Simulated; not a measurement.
The elements of this relaxed trial crystal are hidden behind letters.

```
lattice vectors (Å)
   2.9117    0.0000    0.0000
   0.0000    2.9117    0.0000
   0.0000    0.0000   14.0668
fractional positions
X 0.0000 0.0000 0.3023
X 0.0000 0.0000 0.6977
Z 0.5000 0.5000 0.0000
Z 0.5000 0.5000 0.2098
Z 0.5000 0.5000 0.3948
Z 0.5000 0.5000 0.6052
Z 0.5000 0.5000 0.7902
Q 0.0000 0.0000 0.8950
Q 0.0000 0.0000 0.1050
Q 0.0000 0.0000 0.5000
```

Computed with an electronic-structure code, DFT PBE, scalar-relativistic, plane waves, PAW. Settings of the last relaxation (10-atom cell): 420 eV, 12×12×4 k points, Gaussian smearing of 0.10 eV, no spin polarisation.

* Space group: P4/mmm (No. 123)
* Conventional cell: a = 2.912 Å, c = 14.067 Å
* Volume per atom: 11.93 Å³
* Density: 7.82 g/cm³
* Energy over the elements: −0.52 eV/atom
* Gap on the 12×12×4 mesh of the 10-atom cell: 0 eV (a metal)

Energies are uncorrected and count from the elements' standard states at the same level.

Q: X is a d-block element of period 4, Z is a p-block element of period 3 and Q is a d-block element of period 5. Which elements are they?

A: X = Co, Z = Si, Q = Ru, so the formula is Co2Si5Ru3. Density times volume gives a mean mass of 7.82 × 11.93/1.6605 = 56.2 u per atom, and this set has 56.2 u. Around Co lie 8 Si at 2.44 Å, 2 Ru at 2.77–2.78 Å and 4 Co at 2.91 Å; Si on a site of symmetry 4/mmm is surrounded by 8 Ru at 2.53 Å and 6 Si at 2.91–2.95 Å; around Ru on a site of symmetry 4mm lie 8 Si at 2.53 Å, 1 Co at 2.77 Å and 5 Ru at 2.91–2.96 Å; 3 more sites not described. Other sets within the hints have nearly the same mass, so mass alone doesn't settle it; this one was computed.

Trial moments died out on the coarse mesh, so the last step has no spin; another magnetic start might hold. Symmetry constrained the relaxation, so the result can be a saddle point.

Wall times with 10 atoms in the input, where recorded: PBE single point, 17 s; PBE cell relaxation (3 runs), 22 s to 2.2 min each. They ran on 4 threads of Intel Xeon at 2.5 GHz (Skylake/Cascade Lake). Launch command: `dft run input.yaml --threads 4 --pin off --max-ram 8192MiB --backend cpu --events-out ev --progress --plain --runs-dir out`. This isn't a like-for-like benchmark. The hosts were shared, so the times are rough. The program was a development build.
